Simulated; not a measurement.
Theory: DFT PBE, scalar-relativistic, plane waves, PAW. All cells share a 420 eV cutoff and Γ-centred k meshes spaced at most about 0.3 Å⁻¹ (2π included). No spin polarisation in the final relaxations.

These are static total energies at zero pressure. All come from trial cells, and lower structures may exist.

Question: Order these relaxed structures of Li2ZnO2 by energy, lowest first, with the energy over the lowest of them.
A.

```
CELL_PARAMETERS angstrom
2.91275 0.00000 0.00000
0.00000 2.91275 0.00000
0.00000 0.00000 5.23227
ATOMIC_POSITIONS crystal
Li 0.00000 0.50000 0.50000
Li 0.50000 0.00000 0.50000
Zn 0.00000 0.00000 0.00000
O 0.50000 0.50000 0.25097
O 0.50000 0.50000 0.74903
```

B.

```
CELL_PARAMETERS angstrom
3.15972 0.00000 0.00000
-1.57986 2.73640 0.00000
0.00000 0.00000 5.17794
ATOMIC_POSITIONS crystal
Li 0.66667 0.33333 0.64050
Li 0.33333 0.66667 0.35950
Zn 0.00000 0.00000 0.00000
O 0.66667 0.33333 0.24067
O 0.33333 0.66667 0.75933
```

C.

```
CELL_PARAMETERS angstrom
2.95423 -3.98351 0.00000
2.95423 3.98351 0.00000
0.00000 0.00000 2.90019
ATOMIC_POSITIONS crystal
Li 0.62169 0.37831 0.50000
Li 0.37831 0.62169 0.50000
Zn 0.00000 0.00000 0.00000
O 0.70245 0.70245 0.00000
O 0.29755 0.29755 0.00000
```

D.

```
CELL_PARAMETERS angstrom
5.61356 0.00000 0.00000
0.00000 5.61356 0.00000
0.00000 0.00000 2.92416
ATOMIC_POSITIONS crystal
Li 0.63522 0.13522 0.50000
Li 0.36478 0.86478 0.50000
Li 0.13522 0.36478 0.50000
Li 0.86478 0.63522 0.50000
Zn 0.50000 0.50000 0.00000
Zn 0.00000 0.00000 0.00000
O 0.18590 0.68590 0.00000
O 0.81410 0.31410 0.00000
O 0.68590 0.81410 0.00000
O 0.31410 0.18590 0.00000
```

Answer: B (0 meV/atom), D (271 meV/atom), C (393 meV/atom), A (609 meV/atom). Forms: B P-3m1; D P4/mbm; C Cmmm; A P4/mmm. Counting O atoms around Li and Zn (those within 1.25 times the shortest such distance or 1.15 times the sum of covalent radii, 1.27 where that leaves under three; a plus sign parts nearer from farther groups; the shortest distance is added where it exceeds 1.18 times the sum of covalent radii): B has Li 4, Zn 6; D has Li 2+4, Zn 4; C has Li 4, Zn 2; A has Li 4, Zn 8 from 2.4 Å.

Weakly bound directions are ill-defined at this level, which has no dispersion term (Cmmm), and this can change margins and order among such cells. A magnetic state wasn't ruled out in cells without spin, among them P4/mmm. With atoms moved at random, P-3m1 came back. Other cells relaxed within their symmetry can be saddle points. Some types were kept out of the candidates beforehand, so the set may lack a known form.

Run times: 4 of the runs behind this (PBE cell relaxation; inputs of 5 to 10 atoms) needed 6.8 to 44 s of wall time each, on one thread of Intel Xeon 6975P-C (Granite Rapids). Launch command: `dft run input.yaml --threads 1 --pin off --max-ram 2560MiB --backend cpu --events-out ev --progress --plain --runs-dir out`. The hosts were shared with other jobs. The program was a development build.
